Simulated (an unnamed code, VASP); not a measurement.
One calculation of ZrB2, two programs

```
Zr B
1.0
     0.00000    2.60473    4.38740
     1.60665    0.00000    4.38740
     1.60665    2.60473    0.00000
Zr B
1 2
Direct
  0.50000 0.50000 0.50000
  0.21329 0.21329 0.78671
  0.78671 0.78671 0.21329
```

Alike in both runs: task relaxation of cell and atoms; functional r2SCAN; k mesh 6 × 6 × 6; occupations gaussian, width 0.1 eV; no spin polarisation.

|  | VASP | unnamed code |
| --- | --- | --- |
| version | VASP 6.6.1 | unnamed code |
| potentials or method | VASP PAW PBE potentials, release 64 (Zr_sv, B) | scalar-relativistic, plane waves, PAW |
| plane-wave cutoff (eV) | 600 | 500 |
| valence electrons in the cell | 18 | 18 |

|  | VASP | unnamed code | unnamed code less VASP |
| --- | --- | --- | --- |
| gap on the k mesh at the Fermi level, each at its own relaxed structure (eV) | none | none | - |
| relaxed volume (Å³/atom) | 12.49 | 12.48 | -0.015 |
| relaxed cell length with the largest relative difference (Å) | 5.145 | 5.141 | -0.0043 |
| energy change over the relaxation (meV/atom) | -3 | -3 | +0.2 |

A gap of «none» marks a metal or a gap that the smearing closes.

Caveats: the k mesh is coarse (spacing up to 0.40 Å⁻¹), so the values aren't converged; the PAW data sets were made with another functional, which shifts forces and pressure a little (VASP).

Cost of the runs:

|  | VASP | unnamed code |
| --- | --- | --- |
| wall time | not given | 47 s |
| run on | 1 core | 1 thread |
| processor | Intel Xeon Platinum 8488C (Sapphire Rapids) | not recorded |
| launch command | `mpirun -np 1 vasp_std > vasp.out` | `dft run input.yaml --threads 1 --pin off --max-ram 2560MiB --backend cpu --events-out ev --progress --plain --runs-dir out` |

Each run was timed once on a shared host, so it is rough. The unnamed code's time covers its whole relaxation, of 5 steps. The unnamed code was a development build. These times show the scale of the cost.
